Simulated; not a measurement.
Method: DFT PBE, scalar-relativistic, plane waves, PAW. Settings: cutoff 420 eV, Γ-centred meshes spaced at most about 0.3 Å⁻¹, and about 0.25 Å⁻¹ or finer for metals (2π included), Gaussian smearing. No spin polarisation.

Temperature and zero-point effects are left out.

Two relaxed structures of Ba₂In₂SbH₃:

1.

```cif
data_structure
_symmetry_space_group_name_H-M 'P3m1'
_symmetry_Int_Tables_number 156
_cell_length_a 4.5081
_cell_length_b 4.5081
_cell_length_c 11.7694
_cell_angle_alpha 90.000
_cell_angle_beta 90.000
_cell_angle_gamma 120.000
_cell_volume 207.15
loop_
_atom_site_label
_atom_site_type_symbol
_atom_site_symmetry_multiplicity
_atom_site_Wyckoff_symbol
_atom_site_fract_x
_atom_site_fract_y
_atom_site_fract_z
_atom_site_occupancy
Ba1 Ba 1 b 0.33333 0.66667 0.55965 1
Ba2 Ba 1 b 0.33333 0.66667 0.03536 1
In1 In 1 a 0.00000 0.00000 0.81298 1
In2 In 1 c 0.66667 0.33333 0.24657 1
Sb1 Sb 1 a 0.00000 0.00000 0.35221 1
H1 H 1 c 0.66667 0.33333 0.60630 1
H2 H 1 c 0.66667 0.33333 0.90370 1
H3 H 1 a 0.00000 0.00000 0.98323 1
```

2.

```cif
data_structure
_symmetry_space_group_name_H-M 'P3m1'
_symmetry_Int_Tables_number 156
_cell_length_a 6.1372
_cell_length_b 6.1372
_cell_length_c 7.2963
_cell_angle_alpha 90.000
_cell_angle_beta 90.000
_cell_angle_gamma 120.000
_cell_volume 238.00
loop_
_atom_site_label
_atom_site_type_symbol
_atom_site_symmetry_multiplicity
_atom_site_Wyckoff_symbol
_atom_site_fract_x
_atom_site_fract_y
_atom_site_fract_z
_atom_site_occupancy
Ba1 Ba 1 c 0.66667 0.33333 0.17057 1
Ba2 Ba 1 b 0.33333 0.66667 0.71382 1
In1 In 1 a 0.00000 0.00000 0.42303 1
In2 In 1 c 0.66667 0.33333 0.68596 1
Sb1 Sb 1 b 0.33333 0.66667 0.23604 1
H1 H 3 d 0.53626 0.46374 0.86452 1
```

Question: Which form is favoured at zero pressure, and by what margin per atom?

Answer: Cell 1 is lower, by 16 meV/atom. Cell 1 has space group P3m1 (No. 156), 25.9 Å³/atom and no gap on its mesh; cell 2 has space group P3m1 (No. 156), 29.8 Å³/atom and a gap of 0.23 eV. Counting H or Sb atoms around Ba and In (for each partner element, those within 1.25 times its shortest distance or 1.15 times the sum of covalent radii, where it is the nearest in units of that sum or under 1.3; a plus sign parts groups by distance over the sum of covalent radii; a slash parts the counts of unlike sites), cell 1 has Ba 6/3+6, In 1/3 and cell 2 has Ba 5/6, In 3. The denser one is the lower, and pressure would at first widen the difference. Both come from invented guesses. The lowest form computed isn't among them: it has space group R-3m (No. 166), 25.6 Å³/atom and lies 109 meV/atom below the best shown.

The k mesh leaves some 4 meV/atom of noise in the energy of each metallic cell. Spin–orbit coupling, which can matter for Sb, is left out. Kohn–Sham gaps at this level usually fall short of measured ones. The missing spin–orbit coupling can work the other way here. With hydrogen, zero-point motion can shift such differences by 10 meV/atom or more. Cells relaxed within their symmetry can be saddle points. Some structure types and database cells were kept out of the candidates from the start, so a known form may be missing.
